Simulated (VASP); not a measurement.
The system is Te2Pt.

```
CELL_PARAMETERS angstrom
4.38932 0.00000 0.00000
-2.19466 3.80126 0.00000
0.00000 0.00000 5.90994
ATOMIC_POSITIONS crystal
Te 0.33333 0.66667 0.00000
Te 0.66667 0.33333 0.00000
Pt 0.00000 0.00000 0.00000
```

The cell was built by a generator and needn't be a form met in nature.

```yaml
Program: VASP 6.6.1
Task: relaxation of cell and atoms
Functional: PBE
Potentials_or_basis: VASP PAW PBE potentials, release 64 (Te, Pt)
Cutoff: 520 eV
k_mesh: 6 × 6 × 4
Occupations: gaussian, width 0.15 eV
Spin: no spin polarisation
```

At the start: pressure 42.9 GPa; volume 32.87 Å³/atom.

Question: How do energy, volume and symmetry change on relaxing?

Answer: Over 8 steps the energy falls by 1512.6 meV/atom and the volume is 43.51 Å³/atom (+32.4 %); space group P6/mmm (No. 191, to 0.05 Å).

The path:
```csv
step,energy change (eV),largest force (eV/Å),pressure (GPa),volume (Å³)
1,0.0000,0.0000,42.89,98.61
2,1.9166,0.0000,-4.22,264.59
3,0.1896,0.0000,-5.12,223.79
4,-1.4371,0.0000,-7.35,193.01
5,-4.3227,0.0000,-3.75,141.85
6,-4.1879,0.0000,7.16,119.24
7,-4.5273,0.0000,-1.08,133.03
8,-4.5378,0.0000,-0.02,130.54
```

Final structure:
```cif
data_structure
_symmetry_space_group_name_H-M 'P 1'
_symmetry_Int_Tables_number 1
_cell_length_a 5.0479
_cell_length_b 5.0479
_cell_length_c 5.9155
_cell_angle_alpha 90.000
_cell_angle_beta 90.000
_cell_angle_gamma 120.000
_cell_volume 130.54
loop_
_atom_site_label
_atom_site_type_symbol
_atom_site_fract_x
_atom_site_fract_y
_atom_site_fract_z
_atom_site_occupancy
Te1 Te 0.33333 0.66667 0.00000 1
Te2 Te 0.66667 0.33333 0.00000 1
Pt1 Pt 0.00000 0.00000 0.00000 1
```

Caveat: the volume moved by over 15 % at a fixed basis, so the end points are rough.

Timing: the PBE cell relaxation behind this (3 atoms in its input) took 71 s of wall time on one MPI rank of AMD EPYC 9R45 (Zen 5). Launch command: `mpirun -np 1 vasp_std > vasp.out`. The host was shared with other jobs, which can slow a run.
